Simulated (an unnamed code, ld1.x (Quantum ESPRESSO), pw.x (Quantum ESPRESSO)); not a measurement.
**From atom to crystal: PAW potential for calcium (Ca)**

```
Element                 : Ca
Generator               : ld1.x (Quantum ESPRESSO) 7.5
Type                    : PAW
Functional              : PBE
Relativity              : scalar-relativistic
Frozen core             : [Ne]
Valence charge          : 10
Reference configuration : 3s2 3p6 3d0 4s2 4p0
Partial waves           : 3s (bound): rcut 1.75, rcutus 2.25 bohr; 4s (bound): rcut 1.75, rcutus 2.25 bohr; 3p (bound): rcut 1.80, rcutus 2.20 bohr; 4p (bound, empty): rcut 1.80, rcutus 2.20 bohr; 3d (bound, empty): rcut 1.70, rcutus 2.05 bohr; 3d channel at 2.3 Ry: rcut 1.70, rcutus 2.05 bohr
Local potential         : all-electron potential smoothed inside 1.60 bohr (lloc = -1)
Core correction         : Bessel-smoothed model core inside 1.40 bohr
Augmentation charge     : BESSEL, radius 1.70 bohr
```

Atomic tests: configuration tests: test run stopped at test 2 of 7 (negative rho); lowest eigenvalue of the overlap operator: -4.08 (p channel); it is negative, so in a basis up to 400 Ry S is not positive definite.

Crystal test: bcc Ca in pw.x 7.5, no spin, 11³ k-points, Fermi–Dirac smearing 0.01 Ry, cutoffs 40/320 Ry. The lattice is a test structure that the element need not adopt, and mesh and smearing are coarse.

pw.x input:

```
&control
  calculation='scf', prefix='x', pseudo_dir='./', outdir='./tmp', tstress=.true., disk_io='none'
/
&system
  ibrav=0, nat=1, ntyp=1, ecutwfc=40, ecutrho=320, nbnd=12,
  occupations='smearing', smearing='fd', degauss=0.01
/
&electrons
  conv_thr=1e-09, mixing_beta=0.4, electron_maxstep=70
/
ATOMIC_SPECIES
Ca 1.0 Ca.UPF
CELL_PARAMETERS angstrom
  -2.19291800 2.19291800 2.19291800
  2.19291800 -2.19291800 2.19291800
  2.19291800 2.19291800 -2.19291800
ATOMIC_POSITIONS crystal
Ca 0.0000 0.0000 0.0000
K_POINTS automatic
11 11 11 0 0 0
```

```bash
pw.x < Ca.scf.in > Ca.scf.out
```

Task: How does the run end?

Result: Failed (cdiaghg: S matrix not positive definite). The atomic test gives a lowest overlap eigenvalue of -4.08 in the p channel. The ghost test of this file was not conclusive. Its overlap operator is not positive definite. Atomic configuration tests: test run stopped at test 2 of 7 (negative rho). The log shows:

```
Message from routine setup:
     using ibrav=0 with symmetry is DISCOURAGED, use correct ibrav instead
     lattice parameter (alat)  =       7.1776  a.u.
     unit-cell volume          =     284.6582 (a.u.)^3
     number of electrons       =        10.00
     number of Kohn-Sham states=           12
     kinetic-energy cutoff     =      40.0000  Ry
     charge density cutoff     =     320.0000  Ry
     scf convergence threshold =      1.0E-09
     Exchange-correlation= SLA  PW   PBX  PBC
     number of k points=    56  Fermi-Dirac smearing, width (Ry)=  0.0100
     iteration #  1     ecut=    40.00 Ry     beta= 0.40
     Error in routine cdiaghg (47):
     S matrix not positive definite
```
